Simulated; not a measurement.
Theory: DFT PBE, scalar-relativistic, plane waves, PAW. Several structures of Zr3SiO were relaxed, and the powder pattern of one of them was computed from 10° to 70° in 2θ (λ = 1.5406 Å; lines under 1 % are left out).

Cu Kα1 powder pattern (kinematic, no thermal factors).
```csv
2θ (°),relative intensity
13.25,93
20.35,33
24.36,28
26.69,24
28.93,3
31.94,100
33.79,21
39.77,58
40.51,21
41.37,48
43.63,18
45.74,6
46.52,7
48.59,8
49.92,17
50.54,7
54.44,10
54.98,2
59.24,2
59.29,26
59.94,16
61.69,6
63.32,14
63.36,5
63.99,1
65.68,2
66.78,7
69.55,21
```

Question: Which structure gives it?
A.

Space group P4mm (No. 99). a = 4.361 Å, b = 4.361 Å, c = 6.675 Å, α = 90.00°, β = 90.00°, γ = 90.00°
| atom | site | symmetry | x | y | z |
| --- | --- | --- | --- | --- | --- |
| Zr | 2c | 2mm. | 0.0000 | 0.5000 | 0.8946 |
| Zr | 1a | 4mm | 0.0000 | 0.0000 | 0.5368 |
| Si | 1a | 4mm | 0.0000 | 0.0000 | 0.1402 |
| O | 1b | 4mm | 0.5000 | 0.5000 | 0.8939 |

B.

Space group Pm-3m (No. 221). a = 4.395 Å, b = 4.395 Å, c = 4.395 Å, α = 90.00°, β = 90.00°, γ = 90.00°
```tsv
atom	site	symmetry	x	y	z
Zr	3c	4/mm.m	0.5000	0.0000	0.5000
Si	1a	m-3m	0.0000	0.0000	0.0000
O	1b	m-3m	0.5000	0.5000	0.5000
```

C.

Space group P4/mmm (No. 123). a = 3.058 Å, b = 3.058 Å, c = 10.186 Å, α = 90.00°, β = 90.00°, γ = 90.00°
```csv
atom,site,symmetry,x,y,z
Zr,1a,4/mmm,0.0000,0.0000,0.0000
Zr,2g,4mm,0.0000,0.0000,0.3242
Si,1d,4/mmm,0.5000,0.5000,0.5000
O,1c,4/mmm,0.5000,0.5000,0.0000
```

Answer: A. Its strongest line, at 2θ = 31.94°, has d = λ/(2 sin θ) = 2.800 Å and is the (1 1 1) reflection of the conventional P4mm cell with a = 4.361 Å, c = 6.675 Å. The others have their strongest lines at 35.3° (B); 39.6° (C).

The cells needn't be stable.
